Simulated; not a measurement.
The calculation used DFT PBE, scalar-relativistic, plane waves, PAW, and for the lanthanide a 4f-in-core norm-conserving potential. Settings: cutoff 690 eV, Γ-centred meshes spaced at most about 0.3 Å⁻¹, and about 0.25 Å⁻¹ or finer for metals (2π included), Gaussian smearing. Collinear spin in cells that started with moments and kept them past the coarse steps, no spin elsewhere.

All energies are static (0 K, no zero-point motion). All come from trial cells, and lower structures may exist.

Question: Which of these relaxed structures of SmAuSe₃ is the lowest in energy?
A. Space group Pm-3m (No. 221), cubic, a = 5.053 Å. Around Sm lie 12 Se at 3.57 Å; Se has 2 Au at 2.53 Å, 4 Sm at 3.57 Å and 8 Se at 3.57 Å; Au has 6 Se at 2.53 Å.
B. Space group Pm-3m (No. 221), cubic, a = 5.576 Å. Sm is surrounded by 6 Se at 2.79 Å; Se is surrounded by 2 Sm at 2.79 Å, 4 Au at 3.94 Å and 8 Se at 3.94 Å; Au has 12 Se at 3.94 Å (long against covalent radii, as for large ions).
C. Space group P6/mmm (No. 191), hexagonal, a = 5.827 Å, c = 5.790 Å. Around Sm lie 2 Au at 2.90 Å and 6 Se at 2.91 Å; Se has 2 Sm at 2.91 Å and 4 Se at 2.91 Å; Au is surrounded by 2 Sm at 2.90 Å.

Answer: A. It has the cubic perovskite type, space group Pm-3m (No. 221); the next, C, with space group P6/mmm (No. 191), lies 128 meV/atom higher. Largest moments: A no spin, C no spin, B 0.3 μB. Counting Se atoms around Au and Sm (those within 1.25 times the shortest such distance or 1.15 times the sum of covalent radii, 1.27 where that leaves under three; the shortest distance is added where it exceeds 1.18 times the sum of covalent radii), the lowest has Sm 12, Au 6 and the next has Sm 6, Au 12 from 4.1 Å.

These runs have no spin–orbit coupling, which can matter for Au. Another magnetic order may lie lower. Cells relaxed within their symmetry can be saddle points. Some candidate types were left out of the draw beforehand, so a known form may be missing.

The lanthanide is trivalent by construction, without f bands, f moments or other valences.

Run times: 3 of the runs behind this (PBE cell relaxation; inputs of 5 atoms) took 3.3 to 8.5 min of wall time each, on one thread of Arm Neoverse N1. Launch command: `dft run input.yaml --threads 1 --pin off --max-ram 2560MiB --backend cpu --events-out ev --progress --plain --runs-dir out`. The hosts were shared, and the program was a development build.
